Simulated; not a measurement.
CdCl₂: reading a single point

```
CELL_PARAMETERS angstrom
1.92622 3.33631 0.00000
-1.92622 3.33631 0.00000
0.00000 -2.22421 6.06962
ATOMIC_POSITIONS crystal
Cd 0.00000 0.00000 0.00000
Cl 0.25000 0.25000 0.75000
Cl 0.75000 0.75000 0.25000
```

Method: r2SCAN, no spin polarisation; PAW, plane waves to 500 eV, 8×8×8 Γ-centred mesh, fermi-dirac occupations (width 0.1 eV), atoms fixed.

(1) Give the Bader charges.

(2) Where is the largest force?

(3) What is the character of the valence top and the conduction bottom?

(4) Metal or insulator? Give the gap.

(5) What is the formation energy?

Origin: a known structure type with other elements, at an estimated volume, so it need not be a known compound.

## Answers

(1) Bader charges in e: Cd +1.21, Cl -0.61. In the mean Cd gives up most and Cl takes most.

(2) The largest is on Cl3 (and as large on other atoms): 0.52 eV/Å, components (0.00, 0.00, -0.52). It makes 56° with the line to a nearest neighbour, Cd1 at 2.69 Å.

(3) Within 0.7 eV of the edges, the states project mainly on Cl p (95 %) below the gap and on Cd s (65 %) and Cl p (24 %) above it.

(4) The gap is 3.96 eV, indirect (the least direct gap found is 4.09 eV).

(5) -1.36 eV an atom against the elements' usual phases (free molecules for gases, crystals otherwise, with no correction for O₂ or N₂), so it is bound against them; other compounds may still compete. Relaxing would lower it.

Timing: the run behind this (3 atoms in its input) needed 38 s of wall time on one thread (processor not recorded). The command was `dft run input.yaml --threads 1 --pin off --max-ram 2560MiB --backend cpu --events-out ev --progress --plain --runs-dir out`. The program was a development build.
